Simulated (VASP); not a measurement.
# Au (Fm-3m) in VASP: further runs, part 2 of 3

VASP 6.6.1.

## 3. Single point, PBEsol

This run uses another cell than the first one, of 16.99 Å³/atom, 1.022 times its volume.

INCAR reads:

```
PREC = Accurate
ENCUT = 320
EDIFF = 1E-6
ISMEAR = -1
SIGMA = 0.05
LREAL = F
LASPH = T
NELM = 100
ALGO = Normal
ISIF = 2
LWAVE = F
LCHARG = F
GGA = PS
```

KPOINTS reads:

```
Automatic mesh
0
Gamma
  5 5 5
```

POSCAR reads:

```
Au
1.0
    8.1620000000      0.0000000000      0.0000000000
    0.0000000000      8.1620000000      0.0000000000
    0.0000000000      0.0000000000      8.1620000000
Au
32
Direct
    0.0000000000      0.0000000000      0.0000000000
    0.0000000000      0.0000000000      0.5000000000
    0.0000000000      0.5000000000      0.0000000000
    0.0000000000      0.5000000000      0.5000000000
    0.5000000000      0.0000000000      0.0000000000
    0.5000000000      0.0000000000      0.5000000000
    0.5000000000      0.5000000000      0.0000000000
    0.5000000000      0.5000000000      0.5000000000
    0.0000000000      0.2500000000      0.2500000000
    0.0000000000      0.2500000000      0.7500000000
    0.0000000000      0.7500000000      0.2500000000
    0.0000000000      0.7500000000      0.7500000000
    0.5000000000      0.2500000000      0.2500000000
    0.5000000000      0.2500000000      0.7500000000
    0.5000000000      0.7500000000      0.2500000000
    0.5000000000      0.7500000000      0.7500000000
    0.2500000000      0.0000000000      0.2500000000
    0.2500000000      0.0000000000      0.7500000000
    0.2500000000      0.5000000000      0.2500000000
    0.2500000000      0.5000000000      0.7500000000
    0.7500000000      0.0000000000      0.2500000000
    0.7500000000      0.0000000000      0.7500000000
    0.7500000000      0.5000000000      0.2500000000
    0.7500000000      0.5000000000      0.7500000000
    0.2500000000      0.2500000000      0.0000000000
    0.2500000000      0.2500000000      0.5000000000
    0.2500000000      0.7500000000      0.0000000000
    0.2500000000      0.7500000000      0.5000000000
    0.7500000000      0.2500000000      0.0000000000
    0.7500000000      0.2500000000      0.5000000000
    0.7500000000      0.7500000000      0.0000000000
    0.7500000000      0.7500000000      0.5000000000
```

Potentials or basis: VASP PAW PBE potentials, release 64 (Au).

Started as:

```console
cat potpaw_PBE.64/Au/POTCAR > POTCAR
mpirun -np 1 vasp_std > vasp.out
```

OUTCAR:

```text
PREC = Accurate
   ENCUT = 320
   EDIFF = 1E-6
   ISMEAR = -1
   LREAL = F
   LASPH = T
   NELM = 100
   ISIF = 2
   GGA = PS

 ion  position               nearest neighbor table
   1  0.000  0.000  0.000-   9 2.89  10 2.89  11 2.89  12 2.89  17 2.89  18 2.89  21 2.89  22 2.89
                            25 2.89  27 2.89  29 2.89  31 2.89
   2  0.000  0.000  0.500-   9 2.89  10 2.89  11 2.89  12 2.89  17 2.89  18 2.89  21 2.89  22 2.89
                            26 2.89  28 2.89  30 2.89  32 2.89
   3  0.000  0.500  0.000-   9 2.89  10 2.89  11 2.89  12 2.89  19 2.89  20 2.89  23 2.89  24 2.89
                            25 2.89  27 2.89  29 2.89  31 2.89
   4  0.000  0.500  0.500-   9 2.89  10 2.89  11 2.89  12 2.89  19 2.89  20 2.89  23 2.89  24 2.89
                            26 2.89  28 2.89  30 2.89  32 2.89
   5  0.500  0.000  0.000-  13 2.89  14 2.89  15 2.89  16 2.89  17 2.89  18 2.89  21 2.89  22 2.89
                            25 2.89  27 2.89  29 2.89  31 2.89
   6  0.500  0.000  0.500-  13 2.89  14 2.89  15 2.89  16 2.89  17 2.89  18 2.89  21 2.89  22 2.89
                            26 2.89  28 2.89  30 2.89  32 2.89
   7  0.500  0.500  0.000-  13 2.89  14 2.89  15 2.89  16 2.89  19 2.89  20 2.89  23 2.89  24 2.89
                            25 2.89  27 2.89  29 2.89  31 2.89
   8  0.500  0.500  0.500-  13 2.89  14 2.89  15 2.89  16 2.89  19 2.89  20 2.89  23 2.89  24 2.89
                            26 2.89  28 2.89  30 2.89  32 2.89
   9  0.000  0.250  0.250-   1 2.89   2 2.89   3 2.89   4 2.89  17 2.89  19 2.89  21 2.89  23 2.89
[... 33 lines left out ...]
  26  0.250  0.250  0.500-   2 2.89   4 2.89   6 2.89   8 2.89   9 2.89  10 2.89  13 2.89  14 2.89
                            17 2.89  18 2.89  19 2.89  20 2.89
  27  0.250  0.750  0.000-   1 2.89   3 2.89   5 2.89   7 2.89  11 2.89  12 2.89  15 2.89  16 2.89
                            17 2.89  18 2.89  19 2.89  20 2.89
  28  0.250  0.750  0.500-   2 2.89   4 2.89   6 2.89   8 2.89  11 2.89  12 2.89  15 2.89  16 2.89
                            17 2.89  18 2.89  19 2.89  20 2.89
  29  0.750  0.250  0.000-   1 2.89   3 2.89   5 2.89   7 2.89   9 2.89  10 2.89  13 2.89  14 2.89
                            21 2.89  22 2.89  23 2.89  24 2.89
  30  0.750  0.250  0.500-   2 2.89   4 2.89   6 2.89   8 2.89   9 2.89  10 2.89  13 2.89  14 2.89
                            21 2.89  22 2.89  23 2.89  24 2.89
  31  0.750  0.750  0.000-   1 2.89   3 2.89   5 2.89   7 2.89  11 2.89  12 2.89  15 2.89  16 2.89
                            21 2.89  22 2.89  23 2.89  24 2.89
  32  0.750  0.750  0.500-   2 2.89   4 2.89   6 2.89   8 2.89  11 2.89  12 2.89  15 2.89  16 2.89
                            21 2.89  22 2.89  23 2.89  24 2.89

  LATTYP: Found a simple cubic cell.
 ALAT       =     8.1620000000

  Lattice vectors:

 A1 = (   8.1620000000,   0.0000000000,   0.0000000000)
 A2 = (   0.0000000000,   8.1620000000,   0.0000000000)
 A3 = (   0.0000000000,   0.0000000000,   8.1620000000)

Analysis of symmetry for initial positions (statically):
=====================================================================
 Subroutine PRICEL returns following result:

  LATTYP: Found a face centered cubic cell.
 ALAT       =     4.0810000000

  Lattice vectors:

 A1 = (   2.0405000000,  -2.0405000000,   0.0000000000)
 A2 = (   2.0405000000,   0.0000000000,   2.0405000000)
 A3 = (   0.0000000000,  -2.0405000000,   2.0405000000)

  32 primitive cells build up your supercell.

 Routine SETGRP: Setting up the symmetry group for a
 simple cubic supercell.

 Subroutine GETGRP returns: Found 48 space group operations
 (whereof 48 operations were pure point group operations)
 out of a pool of 48 trial point group operations.

[... 91 lines left out ...]
   total plane-waves  NPLWV = 110592
   dimension x,y,z NGX =    48 NGY =   48 NGZ =   48
   dimension x,y,z NGXF=    96 NGYF=   96 NGZF=   96
   ions per type =              32
   NGX,Y,Z   is equivalent  to a cutoff of   9.78,  9.78,  9.78 a.u.
   NGXF,Y,Z  is equivalent  to a cutoff of  19.55, 19.55, 19.55 a.u.
 SYSTEM =  unknown system
   PREC   = accura    normal or accurate (medium, high low for compatibility)
   ISTART =      0    job   : 0-new  1-cont  2-samecut
   ICHARG =      2    charge: 1-file 2-atom 10-const
   ISPIN  =      1    spin polarized calculation?
   LNONCOLLINEAR =      F non collinear calculations
   LSORBIT =      F    spin-orbit coupling
   LASPH  =      T    aspherical Exc in radial PAW
   ENCUT  =  320.0 eV  23.52 Ry    4.85 a.u.  11.90 11.90 11.90*2*pi/ulx,y,z
   NELM   =    100;   NELMIN=  2; NELMDL= -5     # of ELM steps
   EDIFF  = 0.1E-05   stopping-criterion for ELM
   LREAL  =      F    real-space projection
   EDIFFG = 0.1E-04   stopping-criterion for IOM
   NSW    =      0    number of steps for IOM
   IBRION =     -1    ionic relax: 0-MD 1-quasi-New 2-CG
   NFREE  =      0    steps in history (QN), initial steepest desc. (CG)
   ISIF   =      2    stress and relaxation
   ISYM   =      2    0-nonsym 1-usesym 2-fastsym
   POTIM  = 0.5000    time-step for ionic-motion
   TEBEG  =    0.0;   TEEND  =   0.0 temperature during run
   PSTRESS=    0.0 pullay stress
   NELECT =     352.0000    total number of electrons
   NUPDOWN=      -1.0000    fix difference up-down
   EMIN   =  10.00;   EMAX   =-10.00  energy-range for DOS
   EFERMI =   0.00;   METHOD = LEGACY
   ISMEAR =    -1;   SIGMA  =   0.05  broadening in eV -4-tet -1-fermi 0-gaus
   EFERMI_NEDOS =   21; number of points for ismear=-14 and -15
   IALGO  =     38    algorithm
   IMIX   =      4    mixing-type and parameters
     AMIX     =   0.40;   BMIX     =  1.00
     AMIX_MAG =   1.60;   BMIX_MAG =  1.00
  volume/ion in A,a.u.               =      16.99       114.67
  Fermi-wavevector in a.u.,A,eV,Ry     =   1.416204  2.676237 27.288301  2.005634
  Thomas-Fermi vector in A             =   2.537563
   LORBIT       =      0    0 simple, 1 ext, 2 COOP (PROOUT), +10 PAW based schemes
   GGA     = PS    functional components
   LHFCALC =     F    Hartree Fock is set to
   AEXX    =    0.0000 exact exchange contribution
   IVDW    =     0    specifies the selected vdW correction
   LEPSILON=     F    determine dielectric tensor
   LRPA    =     F    only Hartree local field effects (RPA)
 non-spin polarized calculation
  energy-cutoff  :      320.00
  volume of cell :      543.74
 maximum number of plane-waves:      7097
 NGX is ok and might be reduce to    48
   NGX = 23   NGY = 23   NGZ = 23

 number of electron     352.0000604 magnetization

 Free energy of the ion-electron system (eV)
  ---------------------------------------------------
  ext. energy  EPLUGINS =         0.00000000
  ---------------------------------------------------
  free energy    TOTEN  =      -125.69883135 eV

  energy without entropy =     -125.61438918  energy(sigma->0) =     -125.65661027

 E-fermi :   9.3011     XC(G=0): -12.9024

 val. band max:        9.2437988906   @ k =   0.4000   0.2000   0.2000
 cond. band min:       9.3111202971   @ k =   0.4000   0.4000   0.0000
 fundamental gap:      0.0673214065
 Fermi energy:         9.3011284070

 k-point     1 :       0.0000    0.0000    0.0000
  band No.  band energies     occupation
      1      -0.6273      2.00000
      2       1.8155      2.00000
      3       1.8155      2.00000
      4       1.8155      2.00000
      5       1.8155      2.00000
      6       1.8155      2.00000
[... 1899 lines left out ...]
    187      11.1572      0.00000
    188      11.1572      0.00000
 [bands above 188 left out]

------------------------ aborting loop because EDIFF is reached ----------------------------------------

  FORCE on cell =-STRESS in cart. coord.  units (eV):
  Direction    XX          YY          ZZ          XY          YZ          ZX
  --------------------------------------------------------------------------------------
  -------------------------------------------------------------------------------------
  Total       -2.4978209     -2.4978209     -2.4978209     -0.0000000     -0.0000000     -0.0000000
  in kB       -7.3600727     -7.3600727     -7.3600727     -0.0000000     -0.0000000     -0.0000000
  external PRESSURE =      -7.3600727 kB  Pullay stress =       0.0000000 kB

 VOLUME and BASIS-vectors are now :
 -----------------------------------------------------------------------------
  energy-cutoff  :      320.00
  volume of cell :      543.74
      direct lattice vectors                 reciprocal lattice vectors
     8.162000000  0.000000000  0.000000000     0.122518990  0.000000000  0.000000000
     0.000000000  8.162000000  0.000000000     0.000000000  0.122518990  0.000000000
     0.000000000  0.000000000  8.162000000     0.000000000  0.000000000  0.122518990

 POSITION                                       TOTAL-FORCE (eV/Angst)
 -----------------------------------------------------------------------------------
      0.00000      0.00000      0.00000         0.000000      0.000000      0.000000
      0.00000      0.00000      4.08100        -0.000000      0.000000     -0.000000
      0.00000      4.08100      0.00000         0.000000      0.000000      0.000000
      0.00000      4.08100      4.08100        -0.000000     -0.000000     -0.000000
      4.08100      0.00000      0.00000        -0.000000     -0.000000      0.000000
      4.08100      0.00000      4.08100        -0.000000      0.000000     -0.000000
[... 24 lines left out ...]
      6.12150      6.12150      0.00000        -0.000000     -0.000000      0.000000
      6.12150      6.12150      4.08100        -0.000000     -0.000000     -0.000000
 -----------------------------------------------------------------------------------
    total drift:                                0.000000     -0.000000      0.000000

  FREE ENERGIE OF THE ION-ELECTRON SYSTEM (eV)
  ---------------------------------------------------
  free  energy   TOTEN  =      -125.6988313537 eV

  energy  without entropy=     -125.6143891800  energy(sigma->0) =     -125.65661027
```

Run time: 9.3 min. Hardware: 1 thread of Intel Xeon Platinum 8559C (Emerald Rapids), shared host; peak memory 0.54 GiB.

What came out:

- Free energy: -125.6988 eV
- Pressure: -0.7 GPa
- Band gap on the k mesh: none (metal or under the smearing width)

Levels at points of the mesh, in eV from the Fermi level:
| k point | band 173 | band 174 | band 175 | band 176 | band 177 | band 178 | band 179 | band 180 |
| --- | --- | --- | --- | --- | --- | --- | --- | --- |
| (0.00, 0.00, 0.00) | -0.25 | -0.25 | -0.25 | -0.25 | -0.25 | -0.25 | -0.25 | -0.25 |

Caveat: the PAW data sets were made with another functional, which shifts forces and pressure a little. The run has no spin-orbit coupling, so splittings on Au are missing.

(Part 2 of 3 ends here.)
